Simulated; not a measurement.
Level of theory: DFT PBE, scalar-relativistic, plane waves, PAW. Settings: cutoff 420 eV, Γ-centred meshes spaced at most about 0.3 Å⁻¹ (2π included), Gaussian smearing. No spin polarisation.

These are static total energies at zero pressure.

Two forms of Be₃CdO₄ were relaxed alike.

A.

```xyz
8
Lattice="4.6119 0.0000 0.0000 0.0000 2.8344 0.0000 -0.2117 0.0000 5.9632" Properties=species:S:1:pos:R:3 pbc="T T T"
Be    0.1065    0.0000    5.7618
Be    2.3202    1.4172    5.3614
Be    2.4777    0.0000    1.6183
Cd    0.3423    1.4172    2.8585
O     3.0350    0.0000    5.6412
O     0.7588    1.4172    5.0134
O     0.9324    0.0000    1.2557
O     2.8794    1.4172    2.2495
```

B.

```xyz
16
Lattice="4.5767 0.0000 0.0000 -2.2884 3.9636 0.0000 0.0000 0.0000 8.7825" Properties=species:S:1:pos:R:3 pbc="T T T"
Be    0.0000    0.0000    0.0000
Be    2.2884    1.3212    8.1773
Be    0.0000    2.6424    0.6053
Be    0.0000    0.0000    4.3913
Be    0.0000    2.6424    3.7860
Be    2.2884    1.3212    4.9965
Cd    0.0000    2.6424    6.5869
Cd    2.2884    1.3212    2.1956
O     1.5225    2.6370    0.0000
O    -0.7659    1.3266    0.0000
O     1.5318    0.0000    0.0000
O     1.5225    2.6370    4.3913
O    -0.7659    1.3266    4.3913
O     1.5318    0.0000    4.3913
O     2.2884    1.3212    6.5869
O     0.0000    2.6424    2.1956
```

Question: Which form is favoured at zero pressure, and by what margin per atom?

Answer: B is lower, by 44 meV/atom. A has space group Pm (No. 6), 9.7 Å³/atom and a gap of 1.67 eV on its mesh; B has space group P-62c (No. 190), 10.0 Å³/atom and a gap of 0.56 eV. Counting O atoms around Be and Cd (those within 1.25 times the shortest such distance or 1.15 times the sum of covalent radii; a plus sign parts nearer from farther groups; the shortest distance is added where it is long for a bond; a slash parts the counts of unlike sites), A has Be 3/4, Cd 4+1 and B has Be 3/4, Cd 9 from 2.6 Å. Both come from invented guesses. The lowest form computed isn't among them: it has space group Ama2 (No. 40), 9.7 Å³/atom and lies 55 meV/atom below the best shown.

Kohn–Sham gaps at this level usually fall short of measured ones. Cells relaxed within their symmetry can be saddle points. Some structure types and database cells were kept out of the candidates from the start, so a known form may be missing.
